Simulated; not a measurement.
Computed with DFT PBE, scalar-relativistic, plane waves, PAW. All cells share a 420 eV cutoff and Γ-centred k meshes spaced at most about 0.3 Å⁻¹ (about 0.25 or finer for metals, 2π included). No spin polarisation.

Temperature and zero-point effects are left out.

Two forms of Zr2Pd2Se were relaxed alike.

A.

```
CELL_PARAMETERS angstrom
4.95897 0.00000 0.00000
-2.47949 4.29460 0.00000
0.00000 0.00000 5.13802
ATOMIC_POSITIONS crystal
Zr 0.33333 0.66667 0.50000
Zr 0.66667 0.33333 0.50000
Pd 0.33333 0.66667 0.00000
Pd 0.66667 0.33333 0.00000
Se 0.00000 0.00000 0.50000
```

B.

```
CELL_PARAMETERS angstrom
4.08662 0.00000 0.00000
0.00000 4.08662 0.00000
0.00000 0.00000 12.76716
ATOMIC_POSITIONS crystal
Zr 0.00000 0.00000 0.50000
Zr 0.50000 0.50000 0.50000
Zr 0.00000 0.50000 0.85926
Zr 0.50000 0.00000 0.14074
Pd 0.00000 0.00000 0.00000
Pd 0.50000 0.50000 0.00000
Pd 0.00000 0.50000 0.65421
Pd 0.50000 0.00000 0.34579
Se 0.00000 0.50000 0.32634
Se 0.50000 0.00000 0.67366
```

Question: Which would you expect to be lower, and how large is the difference?

Answer: B is lower, by 0.40 eV/atom. A has space group P6/mmm (No. 191), 21.9 Å³/atom and no gap on its mesh; B has space group P4/nmm (No. 129), 21.3 Å³/atom and no gap. Counting Pd or Zr atoms around Se (for each partner element, those within 1.25 times its shortest distance or 1.15 times the sum of covalent radii, where it is the nearest in units of that sum or under 1.3; a plus sign parts groups by distance over the sum of covalent radii), A has Se 6 and B has Se 8+4. In A, Zr has 2 Pd at 2.57 Å, 3 Zr at 2.86 Å and 3 Se at 2.86 Å; Pd has 2 Zr at 2.57 Å and 3 Pd at 2.86 Å; Se is surrounded by 6 Zr at 2.86 Å. In B, Zr on a site of symmetry -4m2 is surrounded by 4 Pd at 2.84 Å, 4 Zr at 2.89 Å and 4 Se at 3.02 Å; Pd on a site of symmetry -4m2 has 4 Zr at 2.72 Å and 4 Pd at 2.89 Å; Se has 4 Pd at 2.90 Å, 4 Zr at 3.02 Å and 4 Zr at 3.74 Å; 2 more sites not described. Both come from invented guesses. The lowest form computed isn't among them: it has space group P6/mmm (No. 191), 27.3 Å³/atom and lies 30 meV/atom below the best shown.

Cells relaxed within their symmetry can be saddle points. Some types were kept out of the candidates beforehand, so the set may lack a known form.
